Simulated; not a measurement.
Computed with DFT PBE, scalar-relativistic, plane waves, PAW. All cells share a 420 eV cutoff and Γ-centred k meshes spaced about 0.3 Å⁻¹ or finer (0.25 for metals, 2π included). No spin polarisation.

Temperature and zero-point effects are left out.

Two forms of BaTlN were relaxed alike.

A.

```xyz
6
Lattice="3.9046 0.0000 0.0000 -1.9523 3.3815 0.0000 0.0000 0.0000 11.7727" Properties=species:S:1:pos:R:3 pbc="T T T"
Ba    1.9523    1.1272    8.5956
Ba    0.0000    2.2544    2.7093
Tl    0.0000    0.0000    5.8415
Tl    0.0000    0.0000   11.7278
N     0.0000    2.2544    7.2793
N     1.9523    1.1272    1.3929
```

B.

```xyz
6
Lattice="3.8785 0.0000 0.0000 -1.9392 3.3589 0.0000 0.0000 0.0000 11.8148" Properties=species:S:1:pos:R:3 pbc="T T T"
Ba    0.0000    0.0000    2.4445
Ba    0.0000    0.0000    8.3519
Tl    1.9392    1.1196   11.4881
Tl    0.0000    2.2392    5.5807
N     0.0000    2.2392    1.1195
N     1.9392    1.1196    7.0269
```

Problem. Which arrangement of the elements on these sites is preferred, and by what margin?

Solution. They are level within the accuracy (1 meV/atom apart, with B the lower in these runs). The two share one framework of sites and differ in which element sits where. A has space group P6_3mc (No. 186), 25.9 Å³/atom and a gap of 0.52 eV on its mesh; B has space group P6_3mc (No. 186), 25.7 Å³/atom and a gap of 0.84 eV. Counting N atoms around Ba and Tl (those within 1.25 times the shortest such distance or 1.15 times the sum of covalent radii, 1.27 where that leaves under three; the shortest distance is added where it exceeds 1.18 times the sum of covalent radii), A and B both have Ba 3, Tl 3 from 2.7 Å. Both come from trial cells of a structure search, whose lowest cell (P4/nmm, 25.6 Å³/atom) lies 50 meV/atom below the lower of the two.

These runs have no spin–orbit coupling, which can matter for Tl. Kohn–Sham gaps at this level usually fall short of measured ones. The missing spin–orbit coupling can work the other way here. With atoms moved at random, B came back. A had no clear such test and can be a saddle point.

Time and hardware: 3 of the runs behind this (PBE cell relaxation; inputs of 6 atoms) took 67 s to 2.4 min of wall time each, on one thread of Intel Xeon 6975P-C (Granite Rapids). Launch command: `dft run input.yaml --threads 1 --pin off --max-ram 2560MiB --backend cpu --events-out ev --progress --plain --runs-dir out`. The hosts were shared, and the program was a development build.
